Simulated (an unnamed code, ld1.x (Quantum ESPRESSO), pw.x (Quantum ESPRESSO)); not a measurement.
**Sr: does the RRKJ potential hold in the solid?**

strontium (Sr), norm-conserving RRKJ (Kleinman–Bylander form), made with ld1.x (Quantum ESPRESSO) 7.5 (PBEsol, scalar-relativistic). Core [Kr], reference 4d0 5s2 5p0. Waves: 5p (bound, empty): rc 4.20 bohr; 4d (bound, empty): rc 3.90 bohr; 5s (bound): rc 3.50 bohr. Local part: the s channel. Core correction: none. rho0 = 0.02.

Atomic tests: cutoffs needed: 6 Ry and 8 Ry (the cutoffs (Ry, on a coarse ladder) from which the occupation-weighted sum of valence levels, in a spherical-Bessel basis at the reference potential, stays within 10 and 1 mRy of its value at 400 Ry); ghost test: no extra level below or beside the all-electron valence levels (p, d, s, f tested) (spherical-Bessel basis up to 400 Ry, 20 bohr box); largest excitation error: +217 meV (all-electron minus pseudo) for 4d1 5s0 5p0, out of 7 test configurations.

Crystal test: diamond Sr in pw.x 7.5, no spin, 8³ k-points, Fermi–Dirac smearing 0.01 Ry, cutoffs 35/140 Ry. The reference is all-electron LAPW (unnamed code) with the same functional, mesh and smearing; V0 and B0 come from Birch–Murnaghan fits to the pressures at five volumes. Errors are pseudo minus all-electron; Δ is the rms difference of the E(V) curves that follow from these fits, minima aligned, over ±6 % about the mean V0. Mesh and smearing are coarse, so the numbers serve the comparison and aren't converged zero-temperature values; the lattice is a test structure that the element need not adopt.

All-electron: a0 = 9.339 Å (V0 = 101.82 Å³/atom), B0 = 3.0 GPa.

How far does the potential miss the all-electron equation of state?

mean pressure error (GPa): -0.07; a0 (Å): 9.262; a0 error (%): -0.83; B0 error (%): -10.9; Δ (meV/atom): 1.6. The largest radius (4.20 bohr) exceeds half the bond length (3.82 bohr), so the spheres overlap, which is one possible source of error among others. This is a poor potential for the solid.

| V (Å³/atom) | P all-electron (GPa) | P pseudo (GPa) |
| --- | --- | --- |
| 96.793 | 0.16 | 0.07 |
| 99.340 | 0.07 | -0.00 |
| 101.887 | -0.00 | -0.07 |
| 104.434 | -0.07 | -0.13 |
| 106.981 | -0.14 | -0.18 |

At the middle volume, how do free energy and pressure move when the wave cutoff is lowered (ecutrho kept at four times it)?

```json
{"cutoff (Ry)": "16", "shift of F (meV/atom)": "+0.4", "shift of P (GPa)": "-0.00"}
{"cutoff (Ry)": "21", "shift of F (meV/atom)": "+0.1", "shift of P (GPa)": "+0.00"}
{"cutoff (Ry)": "28", "shift of F (meV/atom)": "+0.0", "shift of P (GPa)": "-0.00"}
```

Input at the middle volume:

```
&control
  calculation='scf', prefix='x', pseudo_dir='./', outdir='./tmp', tstress=.true., disk_io='none'
/
&system
  ibrav=0, nat=2, ntyp=1, ecutwfc=35, ecutrho=140, nbnd=9,
  occupations='smearing', smearing='fd', degauss=0.01
/
&electrons
  conv_thr=1e-09, mixing_beta=0.4, electron_maxstep=70
/
ATOMIC_SPECIES
Sr 1.0 Sr.UPF
CELL_PARAMETERS angstrom
  0.00000000 4.67060269 4.67060269
  4.67060269 0.00000000 4.67060269
  4.67060269 4.67060269 0.00000000
ATOMIC_POSITIONS crystal
Sr 0.0000 0.0000 0.0000
Sr 0.2500 0.2500 0.2500
K_POINTS automatic
8 8 8 0 0 0
```

```bash
pw.x < Sr.scf.in > Sr.scf.out
```

Lines of the output:

```
Message from routine setup:
     using ibrav=0 with symmetry is DISCOURAGED, use correct ibrav instead
     lattice parameter (alat)  =      12.4821  a.u.
     unit-cell volume          =    1375.1351 (a.u.)^3
     number of electrons       =         4.00
     number of Kohn-Sham states=            9
     kinetic-energy cutoff     =      35.0000  Ry
     charge density cutoff     =     140.0000  Ry
     scf convergence threshold =      1.0E-09
     Exchange-correlation= PBESOL
     number of k points=    29  Fermi-Dirac smearing, width (Ry)=  0.0100
     iteration #  1     ecut=    35.00 Ry     beta= 0.40
     total energy              =      -2.54395708 Ry
     estimated scf accuracy    <       0.00145656 Ry
     iteration #  2     ecut=    35.00 Ry     beta= 0.40
     total energy              =      -2.54477654 Ry
     estimated scf accuracy    <       0.00058075 Ry
     iteration #  3     ecut=    35.00 Ry     beta= 0.40
     total energy              =      -2.54490910 Ry
     estimated scf accuracy    <       0.00000141 Ry
     iteration #  4     ecut=    35.00 Ry     beta= 0.40
     total energy              =      -2.54492876 Ry
     estimated scf accuracy    <       0.00000187 Ry
     iteration #  5     ecut=    35.00 Ry     beta= 0.40
     total energy              =      -2.54493966 Ry
     estimated scf accuracy    <       0.00000701 Ry
     iteration #  6     ecut=    35.00 Ry     beta= 0.40
     total energy              =      -2.54494111 Ry
     estimated scf accuracy    <       0.00000003 Ry
     iteration #  7     ecut=    35.00 Ry     beta= 0.40
     total energy              =      -2.54494118 Ry
     estimated scf accuracy    <       0.00000001 Ry
     iteration #  8     ecut=    35.00 Ry     beta= 0.40
     total energy              =      -2.54494121 Ry
     estimated scf accuracy    <       0.00000001 Ry
     iteration #  9     ecut=    35.00 Ry     beta= 0.40
     total energy              =      -2.54494122 Ry
     estimated scf accuracy    <          1.0E-09 Ry
     iteration # 10     ecut=    35.00 Ry     beta= 0.40
     the Fermi energy is    -0.1524 ev
!    total energy              =      -2.54494122 Ry
     estimated scf accuracy    <          3.5E-10 Ry
     smearing contrib. (-TS)   =      -0.01635574 Ry
     The total energy is F=E-TS. E is the sum of the following terms:
     one-electron contribution =       0.96944131 Ry
     hartree contribution      =       0.08934118 Ry
     xc contribution           =      -1.14608063 Ry
     ewald contribution        =      -2.44128735 Ry
     convergence has been achieved in  10 iterations
          total   stress  (Ry/bohr**3)                   (kbar)     P=       -0.66
     Message from routine punch:
     Nothing written, as per user request (disk_io='none')
```

The run at the middle volume (29 k-points, 10 iterations) took about 25 s on one core of a shared host (Neoverse-V1, 64 threads, 495 GiB, load 44).
